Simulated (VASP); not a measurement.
# CoH6 (Im-3m) in VASP: notebook

Runs on CoH6. Level: PBE. Tasks: single point, relaxation of cell and atoms.

Program: VASP 6.6.1. These are calculated values, not measurements. Logs are shortened: lines on timing, memory, paths and dates and some standing lists are left out, and cuts for length are marked.

## (1) The cell of the first run

It takes space group Im-3m (No. 229, cubic). Conventional cell: a = 4.429 Å, b = 4.429 Å, c = 4.429 Å, α = 90.00°, β = 90.00°, γ = 90.00°. Co (site symmetry m-3m) has 6 H at 1.79 Å as nearest neighbours. Around H (site symmetry 4mm) lie 1 H at 0.86 Å.

The cell was built by a generator and needn't be a form met in nature.

## (2) Single point, PBE, collinear spin, typed start (species swapped into the RhF6 type (Im-3m, No. 229))

INCAR reads:

```
PREC     = Accurate       # precision mode
ENCUT    = 520            # plane-wave cutoff, eV
EDIFF    = 1E-7           # SCF threshold, eV
ISMEAR   = 0              # smearing method
SIGMA    = 0.1            # smearing width, eV
LREAL    = False          # projectors in reciprocal space
LASPH    = True           # aspherical terms in the spheres
NELM     = 150            # most SCF steps
ALGO     = Fast           # electronic algorithm
ISIF     = 2              # what is computed and relaxed
LWAVE    = False          # write WAVECAR
LCHARG   = False          # write CHGCAR
ISPIN    = 2              # spin polarisation
MAGMOM   = 1.21 0 0 0 0 0 0 # initial moments
LORBIT   = 11             # projections on sites
LMAXMIX  = 4              # l up to which the mixer works
GGA      = PE             # functional
NBANDS   = 20             # bands
```

KPOINTS reads:

```
Automatic mesh
0
Gamma
  12 12 12
```

POSCAR reads:

```
CoH6
1.0
   -2.2144492968      2.2144492968      2.2144492968
    2.2144492968     -2.2144492968      2.2144492968
    2.2144492968      2.2144492968     -2.2144492968
Co H
1 6
Direct
    0.0000000000      0.0000000000      0.0000000000
    0.0000000000      0.4033838807      0.4033838807
    0.0000000000      0.5966161193      0.5966161193
    0.4033838807      0.0000000000      0.4033838807
    0.5966161193      0.0000000000      0.5966161193
    0.4033838807      0.4033838807      0.0000000000
    0.5966161193      0.5966161193      0.0000000000
```

Potentials or basis: VASP PAW PBE potentials, release 64 (Co, H).

On the command line:

```bash
$ cat potpaw_PBE.64/Co/POTCAR potpaw_PBE.64/H/POTCAR > POTCAR
$ mpirun -np 1 vasp_std > vasp.out
```

OUTCAR:

```text
PREC = Accurate
   ENCUT = 520
   EDIFF = 1E-7
   ISMEAR = 0
   LREAL = False
   LASPH = True
   NELM = 150
   ISIF = 2
   ISPIN = 2
   LORBIT = 11
   GGA = PE

 ion  position               nearest neighbor table
   1  0.000  0.000  0.000-   2 1.79   3 1.79   4 1.79   5 1.79   6 1.79   7 1.79
   2  0.000  0.403  0.403-   3 0.86   1 1.79
   3  0.000  0.597  0.597-   2 0.86   1 1.79
   4  0.403  0.000  0.403-   5 0.86   1 1.79
   5  0.597  0.000  0.597-   4 0.86   1 1.79
   6  0.403  0.403  0.000-   7 0.86   1 1.79
   7  0.597  0.597  0.000-   6 0.86   1 1.79

  LATTYP: Found a body centered cubic cell.
 ALAT       =     4.4288985936

  Lattice vectors:

 A1 = (  -2.2144492968,   2.2144492968,   2.2144492968)
 A2 = (   2.2144492968,  -2.2144492968,   2.2144492968)
 A3 = (   2.2144492968,   2.2144492968,  -2.2144492968)

Analysis of symmetry for initial positions (statically):
=====================================================================
 Subroutine PRICEL returns:
 Original cell was already a primitive cell.

 Routine SETGRP: Setting up the symmetry group for a
 body centered cubic supercell.

 Subroutine GETGRP returns: Found 48 space group operations
 (whereof 48 operations were pure point group operations)
 out of a pool of 48 trial point group operations.

The static configuration has the point symmetry O_h .

Analysis of symmetry for dynamics (positions and initial velocities):
=====================================================================
 Subroutine PRICEL returns:
 Original cell was already a primitive cell.

 Routine SETGRP: Setting up the symmetry group for a
 body centered cubic supercell.

 Subroutine GETGRP returns: Found 48 space group operations
 (whereof 48 operations were pure point group operations)
 out of a pool of 48 trial point group operations.

The dynamic configuration has the point symmetry O_h .

Analysis of structural, dynamic, and magnetic symmetry:
=====================================================================
 Subroutine PRICEL returns:
 Original cell was already a primitive cell.

 Routine SETGRP: Setting up the symmetry group for a
 body centered cubic supercell.

 Subroutine GETGRP returns: Found 48 space group operations
 (whereof 48 operations were pure point group operations)
 out of a pool of 48 trial point group operations.

The overall configuration has the point symmetry O_h .

 Subroutine INISYM returns: Found 48 space group operations
 (whereof 48 operations are pure point group operations),
 and found     1 'primitive' translations

[... 149 lines left out ...]
  ext. energy  EPLUGINS =         0.00000000
  ---------------------------------------------------
  free energy    TOTEN  =       -23.40569819 eV

  energy without entropy =      -23.37630661  energy(sigma->0) =      -23.39100240

 E-fermi :   1.8421     XC(G=0):  -9.5394

 val. band max:        1.8405285975   @ k =   0.5000   0.0000   0.0000
 cond. band min:       1.8463482896   @ k =   0.2500   0.2500   0.1667
 fundamental gap:      0.0058196921
 Fermi energy:         1.8420602480

 spin component 1

 k-point     1 :       0.0000    0.0000    0.0000
  band No.  band energies     occupation
      1      -9.0627      1.00000
      2      -3.5823      1.00000
      3      -3.5823      1.00000
      4       0.1223      1.00000
      5       0.1223      1.00000
      6       0.1223      1.00000
[... 517 lines left out ...]
     18      18.1208      0.00000
     19      19.5295      0.00000

 [... further k-points ...]

 spin component 2

 k-point     1 :       0.0000    0.0000    0.0000
  band No.  band energies     occupation
      1      -9.0767      1.00000
      2      -3.3754      1.00000
      3      -3.3754      1.00000
      4       1.5106      1.00000
      5       1.5106      1.00000
      6       1.5106      1.00000
[... 517 lines left out ...]
     18      18.0685      0.00000
     19      19.7254      0.00000

 [... further k-points ...]

 [bands above 19 left out]

------------------------ aborting loop because EDIFF is reached ----------------------------------------

  FORCE on cell =-STRESS in cart. coord.  units (eV):
  Direction    XX          YY          ZZ          XY          YZ          ZX
  --------------------------------------------------------------------------------------
  -------------------------------------------------------------------------------------
  Total       -0.0477122     -0.0477122     -0.0477122      0.0000000     -0.0000000      0.0000000
  in kB       -1.7598806     -1.7598806     -1.7598806      0.0000000     -0.0000000      0.0000000
  external PRESSURE =      -1.7598806 kB  Pullay stress =       0.0000000 kB

 VOLUME and BASIS-vectors are now :
 -----------------------------------------------------------------------------
  energy-cutoff  :      520.00
  volume of cell :       43.44
      direct lattice vectors                 reciprocal lattice vectors
    -2.214449297  2.214449297  2.214449297     0.000000000  0.225789771  0.225789771
     2.214449297 -2.214449297  2.214449297     0.225789771  0.000000000  0.225789771
     2.214449297  2.214449297 -2.214449297     0.225789771  0.225789771  0.000000000

 POSITION                                       TOTAL-FORCE (eV/Angst)
 -----------------------------------------------------------------------------------
      0.00000      0.00000      0.00000         0.000000      0.000000      0.000000
      1.78655      0.00000      0.00000         0.026743      0.000000      0.000000
      2.64235      0.00000      0.00000        -0.026743      0.000000      0.000000
      0.00000      1.78655      0.00000         0.000000      0.026743      0.000000
      0.00000      2.64235      0.00000         0.000000     -0.026743      0.000000
      0.00000      0.00000      1.78655         0.000000      0.000000      0.026743
      0.00000      0.00000      2.64235         0.000000      0.000000     -0.026743
 -----------------------------------------------------------------------------------
    total drift:                                0.000000      0.000000      0.000000

  FREE ENERGIE OF THE ION-ELECTRON SYSTEM (eV)
  ---------------------------------------------------
  free  energy   TOTEN  =       -23.4056981867 eV

  energy  without entropy=      -23.3763066113  energy(sigma->0) =      -23.39100240

 total charge

# of ion       s       p       d       tot
------------------------------------------
    1        0.406   0.251   7.381   8.038
    2        0.557   0.026   0.000   0.584
    3        0.557   0.026   0.000   0.584
    4        0.557   0.026   0.000   0.584
    5        0.557   0.026   0.000   0.584
    6        0.557   0.026   0.000   0.584
    7        0.557   0.026   0.000   0.584
--------------------------------------------------
tot          3.751   0.407   7.381  11.539

 magnetization (x)

# of ion       s       p       d       tot
------------------------------------------
    1       -0.003  -0.006   1.488   1.479
    2       -0.001   0.000   0.000  -0.001
    3       -0.001   0.000   0.000  -0.001
    4       -0.001   0.000   0.000  -0.001
    5       -0.001   0.000   0.000  -0.001
    6       -0.001   0.000   0.000  -0.001
    7       -0.001   0.000   0.000  -0.001
--------------------------------------------------
tot         -0.006  -0.006   1.488   1.476
```

stdout:

```text
POSCAR found type information on POSCAR CoH
 POSCAR found :  2 types and       7 ions
 scaLAPACK will be used
 LDA part: xc-table for (Slater+PW92), standard interpolation
 POSCAR, INCAR and KPOINTS ok, starting setup
 FFT: planning ... GRIDC
 FFT: planning ... GRID_SOFT
 FFT: planning ... GRID
 WAVECAR not read
 entering main loop
WARNING in EDDRMM: call to ZHEGV failed, returncode =   8  4     19
WARNING in EDDRMM: call to ZHEGV failed, returncode =   8  4     20
WARNING in EDDRMM: call to ZHEGV failed, returncode =   8  4     20
WARNING in EDDRMM: call to ZHEGV failed, returncode =   8  4     20
```

It took 2 min on 1 thread of AMD EPYC 9R14 (Zen 4), shared host; peak memory 0.22 GiB.

Results:

```yaml
Free_energy: -23.4057 eV
Pressure: -0.2 GPa
Largest_force: 0.027 eV/Å
Band_gap_on_the_k_mesh: none (metal or under the smearing width)
Net_moment: 1.41 μB per cell
Site_moments: Co +1.48; H -0.00 μB
Valence_electrons_inside_the_program's_atomic_spheres: Co 8.04; H 0.58
```

Forces in eV/Å, atoms in the order of the input:
```
Co   0.000  0.000  0.000
H    0.027  0.000  0.000
H   -0.027  0.000  0.000
H    0.000  0.027  0.000
H    0.000 -0.027  0.000
H    0.000  0.000  0.027
H    0.000  0.000 -0.027
```

(Continued in part 2 of 4.)
